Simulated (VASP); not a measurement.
# Sc: band structure

Sc, Fm-3m (no. 225), 1 atom in the cell. PBE; PAW potentials Sc_sv (PBE set).

What the run is for: bands; Route: KPOINTS_OPT.

## Input

INCAR:
```
GGA = PE ; ISMEAR = 2
SIGMA = 0.05 ; LWAVE = False
LCHARG = False ; NBANDS = 16
PREC = Accurate ; LASPH = True
LREAL = False ; ALGO = Normal
EDIFF = 1E-7 ; NELM = 120
GGA_COMPAT = False ; ENCUT = 500
LMAXMIX = 4
```

KPOINTS:
```
Automatic mesh
0
Gamma
  23 23 23
  0 0 0
```

KPOINTS_OPT:
```
path GXWKGLUWLK,UX
12
line-mode
reciprocal
 0.0000000000  0.0000000000  0.0000000000  G
 0.5000000000  0.0000000000  0.5000000000  X

 0.5000000000  0.0000000000  0.5000000000  X
 0.5000000000  0.2500000000  0.7500000000  W

 0.5000000000  0.2500000000  0.7500000000  W
 0.3750000000  0.3750000000  0.7500000000  K

 0.3750000000  0.3750000000  0.7500000000  K
 0.0000000000  0.0000000000  0.0000000000  G

 0.0000000000  0.0000000000  0.0000000000  G
 0.5000000000  0.5000000000  0.5000000000  L

 0.5000000000  0.5000000000  0.5000000000  L
 0.6250000000  0.2500000000  0.6250000000  U

 0.6250000000  0.2500000000  0.6250000000  U
 0.5000000000  0.2500000000  0.7500000000  W

 0.5000000000  0.2500000000  0.7500000000  W
 0.5000000000  0.5000000000  0.5000000000  L

 0.5000000000  0.5000000000  0.5000000000  L
 0.3750000000  0.3750000000  0.7500000000  K

 0.6250000000  0.2500000000  0.6250000000  U
 0.5000000000  0.0000000000  0.5000000000  X
```

POSCAR:
```
Sc
1.0
    0.0000000000      2.2600000000      2.2600000000
    2.2600000000      0.0000000000      2.2600000000
    2.2600000000      2.2600000000      0.0000000000
Sc
1
Direct
    0.0000000000      0.0000000000      0.0000000000
```

Commands:
```
cat potpaw_PBE.64/Sc_sv/POTCAR > POTCAR
mpirun -np 1 vasp_std > vasp.out
```

## Result

- Smallest gap over path and mesh (eV): 0.000
- Fermi level (eV): 4.138

VASP 6.6.1 took 41 s on 1 core (Intel Xeon 6975P-C (Granite Rapids)), a shared host.
